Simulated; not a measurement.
All numbers below come from an electronic-structure code, DFT PBE, scalar-relativistic, plane waves, PAW. All cells share a 420 eV cutoff and Γ-centred k meshes spaced at most about 0.3 Å⁻¹ (about 0.25 or finer for metals, 2π included). No spin polarisation.

All energies are static (0 K, no zero-point motion).

Two forms of B3C were relaxed alike.

1. Space group R-3m (No. 166), trigonal, a = 5.697 Å, c = 13.164 Å. B on its first site is surrounded by 1 C at 1.64 Å, 2 B at 1.71 Å, 1 B at 1.83 Å, 2 B at 1.94 Å and 1 C at 2.12 Å; B on its second site has 4 B at 1.81–1.83 Å and 2 B at 1.94 Å; around C on its first site lie 1 C at 1.24 Å, 1 C at 1.33 Å and 3 B at 2.12 Å; C on its second site is surrounded by 1 C at 1.33 Å and 3 B at 1.64 Å.

2. Space group P-4m2 (No. 115), tetragonal, a = 2.667 Å, c = 4.252 Å. B on a site of symmetry -4m2 is surrounded by 4 B at 1.87 Å; B on a site of symmetry 2mm has 2 C at 1.56 Å and 2 B at 1.87 Å; C has 4 B at 1.56 Å.

Problem. Which form is favoured at zero pressure, and by what margin per atom?

Solution. Cell 1 is lower, by 176 meV/atom. Cell 1 has space group R-3m (No. 166), 7.7 Å³/atom and no gap on its mesh; cell 2 has B and C ordered on diamond sites, space group P-4m2 (No. 115), 7.6 Å³/atom and no gap. Counting B atoms around C (those within 1.25 times the shortest such distance or 1.15 times the sum of covalent radii; the shortest distance is added where it is long for a bond; a slash parts the counts of unlike sites), cell 1 has C 3/3 from 2.1 Å and cell 2 has C 4. Cell 1 holds B–B bonds in all directions (shortest 1.71 Å) and C–C units of three or more atoms (shortest 1.24 Å); cell 2 holds B–B nets (shortest 1.87 Å). Even the lower one lies +0.34 eV/atom against the reference forms of the elements (uncorrected), so neither is stable at this level. Both come from invented guesses. The lowest form computed isn't among them: it has space group R-3m (No. 166), 8.4 Å³/atom and lies 37 meV/atom below the best shown.

In P-4m2 an odd number of electrons in the primitive cell allows no gap without spin; a larger cell or a magnetic state could open one. Cells relaxed within their symmetry can be saddle points. Some candidate types were left out of the draw beforehand, so a known form may be missing.

The preference for the R-3m form by 176 meV/atom probably reflects how each framework copes with boron's shortage of valence electrons. Its distances suggest boron icosahedra linked by carbon chains, where multicentre bonding needs fewer electrons than a network of two-centre bonds. The diamond-type arrangement needs four electrons per atom, which boron can't supply, so bonding states stay partly empty; the long B–B contacts of 1.87 Å fit this picture.

The icosahedral form isn't electron-precise either. Carbon chains with a short, triple-bond-like link of 1.24 Å use their electrons internally and leave few for the electron-poor icosahedra, consistent with the missing gap. The B neighbours at 2.12 Å around the inner carbons are too distant for normal bonds.

The positive energy relative to the elements agrees with experience: boron carbide takes up only limited carbon, and any excess separates as graphite. A mixture of those two phases is therefore probably a tougher competitor than the elements.
